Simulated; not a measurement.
# Au: the change of pressure with volume per atom

All results are calculated (development build). Equation of state of a cubic crystal from periodic Kohn-Sham density functional theory without spin; pressure of the converged LAPW basis.

Cell of the first row (space group Fm-3m, No. 225):
```
CELL_PARAMETERS angstrom
0.00000 2.02170 2.02170
2.02170 0.00000 2.02170
2.02170 2.02170 0.00000
ATOMIC_POSITIONS crystal
Au 0.00000 0.00000 0.00000
```

Settings of every row: formula Au; structure type fcc; functional r2SCAN; spin treatment none; k mesh 14x14x14; occupation method fermi-dirac; occupation width 0.1 eV; datasets all-electron LAPW; dirac shells Au 4p, Au 4d; dirac inner shells yes; nucleus point.

Limits: no spin-orbit coupling, which can matter with elements this heavy.

```csv
row,volume per atom (Å³),pressure (GPa),energy above lowest point (meV/atom)
1,16.526,11.012,32.71
2,17.065,4.654,6.74
3,17.604,?,?
4,18.143,-4.586,8.74
5,18.682,-7.899,29.95
```

Question: what pressure should row 3 give?

Worked fit of pressure. Take u = (V_r/V)^(2/3) − 1 with V_r = 17.604 Å³ an atom, which is twice the finite (Eulerian) strain; such expansions in the strain, on which the Birch-Murnaghan equation of state is built, carry the rest volume and the bulk modulus. The shown rows have u = 0.04303, 0.02095, -0.01991, -0.03885. Least squares give pressure = −0.4724 + 226.705 × u + 926.33 × u² GPa; a straight line predicts inner rows, each left out in turn, worse (root mean square 0.9 against 0.079 GPa). The rows lie off it by 0.014, -0.030, 0.033, -0.017 (root mean square 0.025 GPa). The pressure vanishes at u = 0.0021, or V = 17.55 Å³ an atom, and there the bulk modulus at fixed shape and fractions is B = −V dP/dV = (2/3)(1 + u) dP/du = 154 GPa. The withheld row has u = 0, so the fit gives −0.4724 + 226.705 × (0) + 926.33 × (0)² = -0.472 GPa.

The calculation gave -0.467 GPa. The fit lies 0.005 GPa (1.1 % of the value, 0.026 % of the column's range) below it; its largest miss of a shown row is 0.033 GPa.

The other values of row 3: energy above lowest point 0 meV/atom.
